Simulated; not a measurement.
Theory: DFT PBE, scalar-relativistic, plane waves, PAW. Several structures of Zn2SeS were relaxed, and the powder pattern of one of them was computed from 10° to 70° in 2θ (λ = 1.5406 Å; lines under 1 % are left out).

Cu Kα1 powder pattern (kinematic, no thermal factors).
```csv
2θ (°),relative intensity
20.59,4
26.03,27
26.94,100
27.57,55
29.52,55
33.41,11
38.28,8
43.85,43
45.92,81
46.48,2
49.97,58
50.81,3
53.54,3
54.05,14
54.40,46
55.54,9
56.57,5
57.97,2
61.27,2
65.36,12
```

Problem. Which structure gives it?
A. Space group P3m1 (No. 156), trigonal, a = 3.950 Å, c = 12.933 Å. Around Zn on its first site lie 1 S at 2.35 Å and 3 Se at 2.45 Å; Se on its first site has 4 Zn at 2.45–2.48 Å; S on its first site is surrounded by 4 Zn at 2.35–2.40 Å; 5 more sites not described.
B. Space group Immm (No. 71), orthorhombic, a = 3.483 Å, b = 6.977 Å, c = 8.878 Å. Around Zn lie 2 S at 2.40 Å and 2 Se at 2.53 Å; Se is surrounded by 4 Zn at 2.53 Å; around S lie 4 Zn at 2.40 Å.
C. Space group I-4m2 (No. 119), tetragonal, a = 3.590 Å, c = 11.904 Å. Zn is surrounded by 2 S at 2.38 Å, 1 Zn at 2.83 Å and 4 Se at 2.90 Å; Se has 8 Zn at 2.90 Å, 4 S at 3.48 Å and 4 Se at 3.59 Å; around S lie 4 Zn at 2.38 Å and 4 Se at 3.48 Å.

Solution. A. Its strongest line, at 2θ = 26.94°, has d = λ/(2 sin θ) = 3.307 Å and is the (1 0 1) reflection of the conventional P3m1 cell with a = 3.950 Å, c = 12.933 Å. The others have their strongest lines at 20.0° (B); 33.6° (C).

The cells needn't be stable.
